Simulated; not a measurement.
**Is this AsO2 structure stable?**

The cell was found from a structure generator's guess, not taken from experiment.

Method: DFT PBE, scalar-relativistic, plane waves, PAW. Settings of the last relaxation (12-atom cell): 420 eV, 6×6×4 k points, Gaussian smearing of 0.02 eV, no spin polarisation.

Space group P1 (No. 1). a = 4.846 Å, b = 4.877 Å, c = 8.462 Å, α = 91.78°, β = 103.72°, γ = 97.44°
| atom | site | symmetry | x | y | z |
| --- | --- | --- | --- | --- | --- |
| As | 1a | 1 | 0.8167 | 0.4854 | 0.9673 |
| As | 1a | 1 | 0.5336 | 0.8774 | 0.5018 |
| As | 1a | 1 | 0.9708 | 0.9688 | 0.2475 |
| As | 1a | 1 | 0.0614 | 0.0595 | 0.7615 |
| O | 1a | 1 | 0.7912 | 0.2090 | 0.1488 |
| O | 1a | 1 | 0.0762 | 0.7303 | 0.1218 |
| O | 1a | 1 | 0.1050 | 0.3097 | 0.9222 |
| O | 1a | 1 | 0.8762 | 0.7499 | 0.7885 |
| O | 1a | 1 | 0.7569 | 0.7741 | 0.3512 |
| O | 1a | 1 | 0.3064 | 0.1095 | 0.3711 |
| O | 1a | 1 | 0.8193 | 0.1649 | 0.5888 |
| O | 1a | 1 | 0.3862 | 0.0615 | 0.7296 |

Energies over the elements count from the elements' standard structures at the same level (O₂ as a molecule), with no fitted energy shifts.

Question: These tests were run: energy against the elements; random kick, then relaxation without symmetry; phonons at Γ. What do they show?

Answer:

| test | result |
| --- | --- |
| energy against the elements | −1.100 eV/atom |
| random kick, then relaxation without symmetry | returns |
| phonons at Γ | lowest optical mode 46 cm⁻¹ |

It fails none of these tests. Other phases of the system weren't compared here, so this isn't yet thermodynamic stability. Phonons away from Γ weren't computed.

The reference form of As is held partly by dispersion forces, which this level lacks. The kick test ran on a coarse mesh. The run for the phonons used a 6×6×4 k mesh.

Wall times, where recorded: PBE single point (12 atoms), 7.2 s; PBE cell relaxation (12 atoms), 71 s; PBE phonon run, 25 min. They ran on 4 threads of AMD EPYC 7R43 (Zen 3). Launch command: `dft run input.yaml --threads 4 --pin off --max-ram 8192MiB --backend cpu --events-out ev --progress --plain --runs-dir out`. The times give a sense of scale, and aren't a controlled comparison. The hosts were shared, and the program was a development build.
